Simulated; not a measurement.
## How much does Nb in Ru(0001), 2x2 scatter?

How strong a scatterer is Nb in Ru(0001), 2x2, and does relaxation matter?

Main program and level: unnamed code; plane-wave DFT, PBE, PAW files; ballistic transport by layer matching (Landauer), zero bias; PAW set soft_1, in the first sound run; inputs show where later runs differ.

**1. Starting point**

The cell holds 64 atoms: 63 Ru and 1 Nb. Cell: a = 5.412 Å, b = 5.412 Å, c = 34.255 Å, α = 90.0°, β = 90.0°, γ = 120.0°. It derives from Ru. Regions: lead, 40 atoms (40 Ru); scattering region, 24 atoms (23 Ru and 1 Nb). The structure is stacked along c, and the current runs across the ab planes.

**2. Transmission at ideal sites**

The defect sits in one plane of the supercell, all atoms on ideal sites; the layers about the cell's end are the lead. The mesh across the current, 12×12, is finer than the density's, because channels open and close sharply across the zone. Energies from -0.1 to 0.1 eV in steps of 0.05 eV are too few for the program's thermal sum, so it prints no conductance; for a metal the transmission near the Fermi level serves, at a fraction of the cost.

Input file input.yaml:

```yaml
crystal:
  lattice:
    - [5.4116, 0.0, 0.0]
    - [-2.7058, 4.6865830751, 0.0]
    - [0.0, 0.0, 34.2552]
  atoms:
    - { symbol: Ru, position: [0.1666666667, 0.3333333333, 0.03125] }
    - { symbol: Ru, position: [0.1666666667, 0.8333333333, 0.03125] }
    - { symbol: Ru, position: [0.6666666667, 0.3333333333, 0.03125] }
    - { symbol: Ru, position: [0.6666666667, 0.8333333333, 0.03125] }
    - { symbol: Ru, position: [0.3333333333, 0.1666666667, 0.09375] }
    - { symbol: Ru, position: [0.3333333333, 0.6666666667, 0.09375] }
    - { symbol: Ru, position: [0.8333333333, 0.1666666667, 0.09375] }
    - { symbol: Ru, position: [0.8333333333, 0.6666666667, 0.09375] }
    - { symbol: Ru, position: [0.1666666667, 0.3333333333, 0.15625] }
    - { symbol: Ru, position: [0.1666666667, 0.8333333333, 0.15625] }
    - { symbol: Ru, position: [0.6666666667, 0.3333333333, 0.15625] }
    - { symbol: Ru, position: [0.6666666667, 0.8333333333, 0.15625] }
    - { symbol: Ru, position: [0.3333333333, 0.1666666667, 0.21875] }
    - { symbol: Ru, position: [0.3333333333, 0.6666666667, 0.21875] }
    - { symbol: Ru, position: [0.8333333333, 0.1666666667, 0.21875] }
    - { symbol: Ru, position: [0.8333333333, 0.6666666667, 0.21875] }
    - { symbol: Ru, position: [0.1666666667, 0.3333333333, 0.28125] }
    - { symbol: Ru, position: [0.1666666667, 0.8333333333, 0.28125] }
    - { symbol: Ru, position: [0.6666666667, 0.3333333333, 0.28125] }
    - { symbol: Ru, position: [0.6666666667, 0.8333333333, 0.28125] }
    - { symbol: Ru, position: [0.3333333333, 0.1666666667, 0.34375] }
    - { symbol: Ru, position: [0.3333333333, 0.6666666667, 0.34375] }
    - { symbol: Ru, position: [0.8333333333, 0.1666666667, 0.34375] }
    - { symbol: Ru, position: [0.8333333333, 0.6666666667, 0.34375] }
    - { symbol: Ru, position: [0.1666666667, 0.3333333333, 0.40625] }
    - { symbol: Ru, position: [0.1666666667, 0.8333333333, 0.40625] }
    - { symbol: Ru, position: [0.6666666667, 0.3333333333, 0.40625] }
    - { symbol: Ru, position: [0.6666666667, 0.8333333333, 0.40625] }
    - { symbol: Ru, position: [0.3333333333, 0.1666666667, 0.46875] }
    - { symbol: Ru, position: [0.3333333333, 0.6666666667, 0.46875] }
    - { symbol: Ru, position: [0.8333333333, 0.1666666667, 0.46875] }
    - { symbol: Ru, position: [0.8333333333, 0.6666666667, 0.46875] }
    - { symbol: Nb, position: [0.1666666667, 0.3333333333, 0.53125] }
    - { symbol: Ru, position: [0.1666666667, 0.8333333333, 0.53125] }
    - { symbol: Ru, position: [0.6666666667, 0.3333333333, 0.53125] }
    - { symbol: Ru, position: [0.6666666667, 0.8333333333, 0.53125] }
    - { symbol: Ru, position: [0.3333333333, 0.1666666667, 0.59375] }
    - { symbol: Ru, position: [0.3333333333, 0.6666666667, 0.59375] }
    - { symbol: Ru, position: [0.8333333333, 0.1666666667, 0.59375] }
    - { symbol: Ru, position: [0.8333333333, 0.6666666667, 0.59375] }
    - { symbol: Ru, position: [0.1666666667, 0.3333333333, 0.65625] }
    - { symbol: Ru, position: [0.1666666667, 0.8333333333, 0.65625] }
    - { symbol: Ru, position: [0.6666666667, 0.3333333333, 0.65625] }
    - { symbol: Ru, position: [0.6666666667, 0.8333333333, 0.65625] }
    - { symbol: Ru, position: [0.3333333333, 0.1666666667, 0.71875] }
    - { symbol: Ru, position: [0.3333333333, 0.6666666667, 0.71875] }
    - { symbol: Ru, position: [0.8333333333, 0.1666666667, 0.71875] }
    - { symbol: Ru, position: [0.8333333333, 0.6666666667, 0.71875] }
    - { symbol: Ru, position: [0.1666666667, 0.3333333333, 0.78125] }
    - { symbol: Ru, position: [0.1666666667, 0.8333333333, 0.78125] }
    - { symbol: Ru, position: [0.6666666667, 0.3333333333, 0.78125] }
    - { symbol: Ru, position: [0.6666666667, 0.8333333333, 0.78125] }
    - { symbol: Ru, position: [0.3333333333, 0.1666666667, 0.84375] }
    - { symbol: Ru, position: [0.3333333333, 0.6666666667, 0.84375] }
    - { symbol: Ru, position: [0.8333333333, 0.1666666667, 0.84375] }
    - { symbol: Ru, position: [0.8333333333, 0.6666666667, 0.84375] }
    - { symbol: Ru, position: [0.1666666667, 0.3333333333, 0.90625] }
    - { symbol: Ru, position: [0.1666666667, 0.8333333333, 0.90625] }
    - { symbol: Ru, position: [0.6666666667, 0.3333333333, 0.90625] }
    - { symbol: Ru, position: [0.6666666667, 0.8333333333, 0.90625] }
    - { symbol: Ru, position: [0.3333333333, 0.1666666667, 0.96875] }
    - { symbol: Ru, position: [0.3333333333, 0.6666666667, 0.96875] }
    - { symbol: Ru, position: [0.8333333333, 0.1666666667, 0.96875] }
    - { symbol: Ru, position: [0.8333333333, 0.6666666667, 0.96875] }
kpoints:
  mp_grid: { grid: [5, 5, 1] }
hamiltonian:
  xc: pbe
  pseudopotentials: { kind: paw, paw: { folder: soft_1 } }
scf:
  occupations: { method: fermi_dirac, width: 0.1 }
output:
  transmission: { leads: [[0, 8]], kmesh: [12, 12], e_range: [-0.1, 0.1], de: 0.05 }
  write_potential: true
  write_density: true
  volumetric_format: npy
  elf: true
```

The run is started by

```sh
> dft run input.yaml --threads 4 --pin off --max-ram 15360MiB --backend cpu --events-out ev --progress --plain --runs-dir out
```

Numbers of over 12 decimals in the logs are rounded to 6 here.

The log of the run:

```text
Engine: dft, x86_64-unknown-linux-gnu
Pseudopotentials: kind: paw
Pseudopotential: Ru, paw, valence charge 16, recommended cutoff 420 eV (normal), soft_1/Ru.paw
Pseudopotential: Nb, paw, valence charge 13, recommended cutoff 420 eV (normal), soft_1/Nb.paw
Functional definition: PBE
  parameter kappa = 0.804
  parameter beta = 0.066725
  exchange = pbe_x(kappa = kappa, mu = beta*pi^2/3)
  correlation = pbe_c(beta = beta)
Crystal: 64 atoms, lattice volume = 868.777 Å³
Basis set: ecut = 420 eV, 16909 PW (Γ)
Bands: 613, of which v1, the nominal top of the filled ones, is band 511 counted from 1 (510 counted from 0)
Symmetry: 12 space group operations
Space group: P-6m2 (ITA 187), of the structure as read, at distance tolerance 9.5e-5 Å
k-points: 5 of 25 (time reversal used)
Non-local potential: Ru, projectors of the file, l = 0: 3, l = 1: 2, l = 2: 2, l = 3: 1
Non-local potential: Nb, projectors of the file, l = 0: 3, l = 1: 2, l = 2: 2, l = 3: 1
PAW form: soft (Blöchl's): semilocal exchange-correlation on the pseudo side does not see the compensation charge
PAW one-centre angular grid: Ru, 590 points (default); XC on 64 Gauss nodes
PAW one-centre angular grid: Nb, 590 points (default); XC on 64 Gauss nodes
Initial density: superposition of atomic densities (chi_scale 0.1, normalization cell, long waves of neutral atoms (reshape's long-wave potential 3.21 eV rms, cloud 3.10 Å wide))
Initial wavefunctions: pseudopotential atomic-orbital guess
Functional: x = pbe(κ = 0.804, μ = 0.219515), c = pbe(β = 0.066725)
SCF iter   1: F=—  HF=-374959.053601 eV  |F-HF|=—  |Δ(HF+E_count)|=         —  Δρ=1.31e-1  dr2=3.59e2  ethr=3.10e-3  ⟨swp⟩=5.0  Hψ=9986  notcnv=0
preconditioner: auto → Kerker (q_TF=auto, 2.803 Å⁻¹)  [metal: Δε(μ)=0.011 eV  Ē_g=5.253 eV  σ=0.100 eV  W_gap=0.03  n_scr=348 (ndim 8)  ℏωp=28.4 eV  f_vac=0.000  D(μ)=51.96/eV (n_scr^D=508)]
SCF iter   2: F=—  HF=-374923.648427 eV  |F-HF|=—  |Δ(HF+E_count)|=    3.54e1  Δρ=6.36e-2  dr2=1.23e2  ethr=3.10e-3  ⟨swp⟩=2.0  Hψ=5725  notcnv=0  defer=31
SCF iter   3: F=—  HF=-374913.437918 eV  |F-HF|=—  |Δ(HF+E_count)|=    1.02e1  Δρ=9.16e-3  dr2=8.48e0  ethr=3.10e-3  ⟨swp⟩=2.8  Hψ=4888  notcnv=0  defer=31
SCF iter   4: F=—  HF=-374913.372157 eV  |F-HF|=—  |Δ(HF+E_count)|=   6.58e-2  Δρ=1.69e-3  dr2=3.89e-1  ethr=8.31e-4  ⟨swp⟩=1.0  Hψ=3427  notcnv=0  defer=39
SCF iter   5: F=—  HF=-374913.369030 eV  |F-HF|=—  |Δ(HF+E_count)|=   3.13e-3  Δρ=5.94e-4  dr2=7.17e-2  ethr=3.81e-5  ⟨swp⟩=1.0  Hψ=3016  notcnv=0  defer=39
SCF iter   6: F=—  HF=-374913.368247 eV  |F-HF|=—  |Δ(HF+E_count)|=   7.83e-4  Δρ=1.78e-4  dr2=1.67e-3  ethr=7.02e-6  ⟨swp⟩=1.0  Hψ=3016  notcnv=0  defer=39
SCF iter   7: F=—  HF=-374913.368269 eV  |F-HF|=—  |Δ(HF+E_count)|=   2.20e-5  Δρ=4.26e-5  dr2=2.34e-4  ethr=1.63e-7  ⟨swp⟩=2.0  Hψ=3021  notcnv=0  defer=39
SCF iter   8: F=—  HF=-374913.368262 eV  |F-HF|=—  |Δ(HF+E_count)|=   6.70e-6  Δρ=9.32e-6  dr2=7.00e-6  ethr=2.29e-8  ⟨swp⟩=1.0  Hψ=3016  notcnv=0  defer=39
SCF iter   9: F=—  HF=-374913.370594 eV  |F-HF|=—  |Δ(HF+E_count)|=   2.33e-3  Δρ=2.92e-6  dr2=2.93e-6  ethr=6.86e-10  ⟨swp⟩=1.2  Hψ=3023  notcnv=0  defer=39
SCF iter  10: F=-374913.370594 eV  HF=-374913.370594 eV  |F-HF|=7.60e-8  |Δ(HF+E_count)|=   1.21e-8  Δρ=9.03e-7  dr2=7.81e-8  ethr=9.79e-12  ⟨swp⟩=7.4  Hψ=8010  notcnv=0
SCF 1 converged in 10 iterations: F = -374913.370594 eV  dr2 = 7.81e-8
  greatest PAW one-centre occupation: 1.000 electrons in one spin orbital (limit 2), on the Ru atom at site 35 (counted from 0), in its partial waves of l = 0
transmission: 120 of 1197 steps passed
transmission: 240 of 1197 steps passed
[...]
transmission: 1197 of 1197 steps passed
SCF converged after 10 iterations
Free energy (F): -374913.370594 eV
Harris-Foulkes:  -374913.370594 eV  (|F-HF|=7.60e-8)
Internal energy: -374911.370436 eV  (E = F + TS)
E sigma→0 (E₀):  -374912.370515 eV
Entropy (-TS):   -2.000159 eV (-31.252 meV/atom)
Fermi energy:    23.376198 eV
--- Per-component energies (eV) ---
  E_band       = -3508.148417
  E_kinetic    = 29395.447605
  E_local      = -80718.968926  (includes V_loc(G=0)·N_el)
  E_nonlocal   = 26083.895944
  E_hartree    = 26818.194583
  E_xc         = -10890.884249
  E_vxc        = -13765.122636  (∫ρ·V_xc dr)
  E_paw        = -223678.436104  (= ΣΔE_a)
  E_vpaw       = -18139.825524  (= ΣTr[D̂ρ^β])
  E_aug_tail   = 0.039418  (compensation charges beyond the density's cutoff)
  E_ewald      = -141920.658707
  E_smearing   = -2.000159  (= −TS)
  E_closure    = -0.000000  (closes the sum)
  Σ components = -374913.370594   (vs F -374913.370594, Δ=0.00e0)
--- Band table (eV; the first three rows and the last of 5) ---
  k-point 0: bands = [... 507 lower, 24.1546, 24.1698, 24.1698, 24.1855, 24.2248, 24.2248, 24.2640, 24.3177, ... 98 higher]
  k-point 1: bands = [... 507 lower, 23.5960, 23.6143, 23.8722, 23.8825, 23.9221, 23.9312, 23.9404, 23.9405, ... 98 higher]
  k-point 2: bands = [... 507 lower, 23.0939, 23.1171, 23.1265, 23.1700, 23.2237, 23.2793, 23.2999, 23.4207, ... 98 higher]
  k-point 4: bands = [... 507 lower, 23.0209, 23.0293, 23.0413, 23.0945, 23.0954, 23.1820, 23.3721, 23.3839, ... 98 higher]
--- Transmission ---
  basis      : 223 plane waves across, 63 finite elements along
  points     : 19, standing for a mesh of 12 x 12
  energies   : 5 from -0.100000 to 0.100000 eV about the Fermi level, 0.050000 eV apart; the leads are filled to 0.000000 eV, and channels, transmission and decay are at 0.000000 eV
  crystal 0  : Ru8, at the sites [0, 8], period 4.2819 Å, over 32.11 Å; its Hamiltonian steps by up to 1.9 meV
    offset         : up to 0.0000 Å between an atom of the period and one for which it stands
    channels       : 5.930556e0 a spin
    conductance    : none, the energies end too early or step too widely for 300 K: set another output.transmission.e_range or a lower de, or, where they end at an eighth of basis.ecutwfc, a higher one
  junction   : crystal 0 to crystal 0, 1.44 to 31.42 Å
    transmission   : 4.364729e0 a spin
    conductance    : none, the energies end too early or step too widely for 300 K: set another output.transmission.e_range or a lower de, or, where they end at an eighth of basis.ecutwfc, a higher one
```

Elapsed: 4 min, on 4 threads of Intel Xeon Platinum 8488C (Sapphire Rapids), shared host; peak memory 8.2 GiB; 13 min of CPU time.

Reading the cycles: dr2 is the Hartree energy of the density residual (eV), the measure of convergence; HF is the Harris–Foulkes estimate of the energy, which meets the free energy F at convergence.

This run has no spin polarisation although its electron count is odd.

Numbers from this step:

| Item | Value |
| --- | --- |
| free energy | -374913.3706 eV |
| energy at zero smearing | -374912.3705 eV |
| Fermi energy | 23.38 eV |
| cell area | 25.36 Å² |
| transmission per spin nearest the Fermi level | 4.365 |
| open channels per spin nearest the Fermi level | 5.931 |
| step of the lead's potential | 1.9 meV |

Per spin. Transmission, zone mean against energy, zero at the Fermi level:

```csv
energy (eV),"transmission, zone mean"
-0.1000,4.51
-0.0500,4.46
0.0000,4.36
0.0500,4.28
0.1000,4.16
```

Per spin. Table of open channels, zone mean, lead by energy, zero at the Fermi level:

```csv
energy (eV),"open channels, zone mean, lead"
-0.1000,5.64
-0.0500,6.01
0.0000,5.93
0.0500,5.81
0.1000,5.22
```

Transmission over k1 and k2. At 0.0000 eV from the Fermi level.

Ten even steps from '0' (1.9) to '9' (10.9):
```
232002322112
022222220101
002433420011
002347432002
222379973222
232449994423
222237997322
020023474320
011002433420
010102222222
221122320023
220002220002
```
Columns: k1 (b1) from -0.5 to 0.417; rows upwards: k2 (b2) from -0.5 to 0.417.

Open channels over k1 and k2. At 0.0000 eV from the Fermi level.

Values, 12 rows by 12 columns:
```
 6.0  7.0  5.0  4.0  4.0  5.0  7.0  6.0  7.0  5.0  5.0  7.0
 4.0  5.0  5.0  5.0  5.0  5.0  5.0  5.0  4.0  5.0  4.0  5.0
 3.0  4.0  5.0  7.0  7.0  7.0  7.0  5.0  4.0  3.0  5.0  5.0
 4.0  4.0  5.0  7.0  7.0 11.0  7.0  7.0  5.0  4.0  4.0  7.0
 6.0  5.0  5.0  7.0 11.0 12.0 12.0 11.0  7.0  5.0  5.0  6.0
 6.0  7.0  5.0  7.0  7.0 12.0 12.0 12.0  7.0  7.0  5.0  7.0
 6.0  6.0  5.0  5.0  7.0 11.0 12.0 12.0 11.0  7.0  5.0  5.0
 4.0  7.0  4.0  4.0  5.0  7.0  7.0 11.0  7.0  7.0  5.0  4.0
 3.0  5.0  5.0  3.0  4.0  5.0  7.0  7.0  7.0  7.0  5.0  4.0
 4.0  5.0  4.0  5.0  4.0  5.0  5.0  5.0  5.0  5.0  5.0  5.0
 6.0  7.0  5.0  5.0  7.0  6.0  7.0  5.0  4.0  4.0  5.0  7.0
 6.0  6.0  4.0  3.0  4.0  6.0  6.0  6.0  4.0  3.0  4.0  6.0
```
Columns: k1 (b1) from -0.5 to 0.417; rows upwards: k2 (b2) from -0.5 to 0.417.

Valence density in the ca plane at fractional y = 0.333, with atoms of Ru and Nb within 0.2 Å of it. It is the smooth field of the valence electrons, not physical close to the nuclei.

Ten even steps from '0' (0 e/Å³) to '9' (11 e/Å³), each cell a mean:
```
00000001100000000001000000000001000000000011
00000001100000000001000000000001000000000011
01100000000001100000000012100000000011000000
26630000000037520000000157410000000266300000
38940000000159830000000279620000000389510000
25520000000036510000000146410000000256300000
01100000000001100000000001000000000011000000
00000001100000000001000000000001000000000011
00000001100000000001000000000001000000000011
01100000000001100000000011000000000011000000
26630000000037520000000134310000000266300000
38940000000159830000000144310000000389510000
25520000000036510000000133200000000256300000
01100000000001100000000001000000000011000000
```
Columns run along c (16.0 Å, from fractional 0.27 to 0.73 of the cell), rows up along a (5.4 Å). Atoms in or near the plane, at fractional coordinates: Ru at (0.28, 0.17), Ru at (0.28, 0.67), Ru at (0.41, 0.17), Ru at (0.41, 0.67), Nb at (0.53, 0.17), Ru at (0.53, 0.67), Ru at (0.66, 0.17), Ru at (0.66, 0.67).

ELF in the ca plane at fractional y = 0.333, with atoms of Ru and Nb within 0.2 Å of it. It is the smooth field of the valence electrons, not physical close to the nuclei.

Ten even steps from '0' (0.21) to '9' (0.71), each cell a mean:
```
11111014310111111024311100011134201111110144
11111014310111111024201112121034201111110133
24421111111135421111111146411111111245211111
67762110111277751110111377731110111577621100
66672121120375661121211575741211211666721211
57762110011267741110111377731110111577621100
13421101101124311111111135311011111134211011
11111014310111111024301211121034201111110144
11111014310111111024311000001134201111110133
24421111111135421111110157501111111245211111
67762110111277751110120697950210111577621100
66672121121375761121220770770221211666721211
57762110011267741110120598940210111577621100
13421101101124311111111046401111111134211011
```
Columns run along c (16.0 Å, from fractional 0.27 to 0.73 of the cell), rows up along a (5.4 Å). Atoms in or near the plane, at fractional coordinates: Ru at (0.28, 0.17), Ru at (0.28, 0.67), Ru at (0.41, 0.17), Ru at (0.41, 0.67), Nb at (0.53, 0.17), Ru at (0.53, 0.67), Ru at (0.66, 0.17), Ru at (0.66, 0.67).

Electrostatic potential energy in the ca plane at fractional y = 0.333, with atoms of Ru and Nb within 0.2 Å of it. With pseudopotentials it is smooth inside the atoms' cores, unlike the true potential.

Ten even steps from '0' (-70 eV) to '9' (24 eV), each cell a mean:
```
99999986689999999976799999999876799999999866
99999986689999999976799999999976899999999866
86579998899975689998899865689988999865799988
41038999999730158999999620269999998410389999
30027999999610038999999500059999998300279999
51148999999831259999999621279999998511489999
86689998899986789998899976799988999866899988
99999986689999999976799999999876799999999866
99999986689999999976799999999876899999999866
86579998899975689998899865689988999865799988
41038999999730158999999632369999998410389999
30027999999610038999998521268999998300279999
51148999999831259999999643479999998511489999
86689998899986789998899876789988999866899988
```
Columns run along c (16.0 Å, from fractional 0.27 to 0.73 of the cell; values clipped at the 3rd and 97th percentile), rows up along a (5.4 Å). Atoms in or near the plane, at fractional coordinates: Ru at (0.28, 0.17), Ru at (0.28, 0.67), Ru at (0.41, 0.17), Ru at (0.41, 0.67), Nb at (0.53, 0.17), Ru at (0.53, 0.67), Ru at (0.66, 0.17), Ru at (0.66, 0.67).

Over the solved energies the transmission per spin lies between 4.16 and 4.51, out of 5.72 channels of the lead on average (up to 6.01).

**3. Resistance at ideal sites**

This step: plane-wave DFT, PBE, PAW files; ballistic transport by layer matching (Landauer), zero bias; area resistance of the defect plane and resistivity an atomic per cent; PAW set soft_1.

Numbers from this step:

| Item | Value |
| --- | --- |
| area resistance | 0.1958 fΩ m² |
| T over the leads' mean channel count | 0.7386 |
| resistivity per at.% scaled from this dense plane, with the factor 3/4 for isotropic scattering | 2.744 µΩ cm |

Averaged over the energies near the Fermi level, 73.9 % of the channels pass, which makes 0.196 fΩ m².

By hand, with T and the leads' channels N averaged over the energies near the Fermi level: RA = A (h/2e²)(1/T − 1/N) = 25.36×10⁻²⁰ m² × 12 906 Ω × (1/4.370 − 1/5.917) = 0.196 fΩ m². Per atomic per cent: RA × A / V_atom × 0.01 × 3/4 = 2.74 µΩ cm, with the host's V_atom = 13.57 Å³.

(Part 1 of 3 ends here.)

[Logs are printed without paths, hosts, clocks, repeated set-up lines and the standing remarks that a program may print on its own settings, such as how far it seeks lower states.]

[Hosts, paths, dates, database ids (printed as entryN), source tags and the programs' standing remarks are cut or masked in the printed files.]
